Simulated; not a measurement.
These are results of DFT PBE, scalar-relativistic, plane waves, PAW, and for the lanthanide a 4f-in-core norm-conserving potential, not measurements. Settings: cutoff 690 eV, Γ-centred meshes spaced at most about 0.3 Å⁻¹, and about 0.25 Å⁻¹ or finer for metals (2π included), Gaussian smearing. No spin polarisation.

Each guess is relaxed in cell and atoms at zero pressure, on a coarse mesh first where it starts far from rest and then on a converged one. The steps can't lower the symmetry of the start, but it can rise. Energies are static (0 K, no zero-point motion).

Two unrelaxed guesses for TmF:

Guess 1.

Space group F-43m (No. 216). a = 5.345 Å, b = 5.345 Å, c = 5.345 Å, α = 90.00°, β = 90.00°, γ = 90.00°
```tsv
atom	site	symmetry	x	y	z
Tm	4a	-43m	0.0000	0.0000	0.0000
F	4c	-43m	0.2500	0.2500	0.2500
```

Guess 2.

Space group P4/mmm (No. 123). a = 3.350 Å, b = 3.350 Å, c = 3.183 Å, α = 90.00°, β = 90.00°, γ = 90.00°
| atom | site | symmetry | x | y | z |
| --- | --- | --- | --- | --- | --- |
| Tm | 1a | 4/mmm | 0.0000 | 0.0000 | 0.0000 |
| F | 1d | 4/mmm | 0.5000 | 0.5000 | 0.5000 |

Problem. Where do they end, and which end is lower?

Solution. Guess 1 ends lower, by 0.85 eV/atom. Guess 1: F-43m at 19.1 Å³/atom → F-43m (zinc blende type) at 19.8 Å³/atom; Guess 2: P4/mmm at 17.9 Å³/atom → Pm-3m (caesium chloride type) at 17.8 Å³/atom. Counting F atoms around Tm (those within 1.25 times the shortest such distance or 1.15 times the sum of covalent radii, 1.27 where that leaves under three), the end of guess 1 has Tm 4 and the end of guess 2 has Tm 8. End of guess 1. Conventional cell: a = 5.410 Å. Tm has 4 F at 2.34 Å; around F lie 4 Tm at 2.34 Å. End of guess 2. Conventional cell: a = 3.288 Å. Tm is surrounded by 8 F at 2.85 Å and 6 Tm at 3.29 Å; F is surrounded by 8 Tm at 2.85 Å and 6 F at 3.29 Å.

Ends held by symmetry can be saddle points. Neither end is the lowest form computed: that has space group P4/mmm (No. 123) and lies 74 meV/atom below the better end.

Some types were kept out of the candidates beforehand, so the set may lack a known form.

The lanthanide is trivalent by construction, without f bands, f moments or other valences.
